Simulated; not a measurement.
Level of theory: DFT PBE, scalar-relativistic, plane waves, PAW. Several structures of Cd3HgS4 were relaxed, and the powder pattern of one of them was computed from 10° to 70° in 2θ (λ = 1.5406 Å; lines under 1 % are left out).

Cu Kα1 powder pattern (kinematic, no thermal factors).
```csv
2θ (°),relative intensity
12.92,4
19.43,2
24.41,53
25.27,6
26.01,39
27.71,100
31.39,3
35.96,27
41.20,2
42.95,43
43.48,1
45.04,1
46.94,45
47.55,1
50.02,7
50.90,37
51.88,18
53.49,3
57.23,7
59.63,4
65.50,16
68.01,6
69.56,15
```

Question: Which structure gives it?
A.

```
Cd Hg S
1.0
     4.20595    0.00000    0.00000
     0.00000    4.20595    0.00000
     0.00000    0.00000   11.86280
Cd Hg S
3 1 4
Direct
  0.00000 0.00000 0.00000
  0.50000 0.50000 0.24854
  0.50000 0.50000 0.75146
  0.00000 0.00000 0.50000
  0.50000 0.00000 0.37243
  0.00000 0.50000 0.62757
  0.50000 0.00000 0.87574
  0.00000 0.50000 0.12426
```

B.

```
Cd Hg S
1.0
    -2.97100    2.97100    5.94265
     2.97100   -2.97100    5.94265
     2.97100    2.97100   -5.94265
Cd Hg S
3 1 4
Direct
  0.50000 0.50000 0.00000
  0.25000 0.75000 0.50000
  0.75000 0.25000 0.50000
  0.00000 0.00000 0.00000
  0.62200 0.62200 0.49589
  0.12611 0.12611 0.50411
  0.87389 0.37800 0.00000
  0.37800 0.87389 0.00000
```

C.

```
Cd Hg S
1.0
     4.20790    0.00000    0.00000
    -2.10395    3.64415    0.00000
     0.00000    0.00000   13.69387
Cd Hg S
3 1 4
Direct
  0.33333 0.66667 0.50191
  0.66667 0.33333 0.25296
  0.66667 0.33333 0.75046
  0.33333 0.66667 0.00298
  0.33333 0.66667 0.19242
  0.33333 0.66667 0.68975
  0.66667 0.33333 0.44095
  0.66667 0.33333 0.93856
```

Answer: C. Its strongest line, at 2θ = 27.71°, has d = λ/(2 sin θ) = 3.217 Å and is the (1 0 2) reflection of the conventional P3m1 cell with a = 4.208 Å, c = 13.694 Å. The others have their strongest lines at 25.9° (A); 25.9° (B).

The cells needn't be stable.
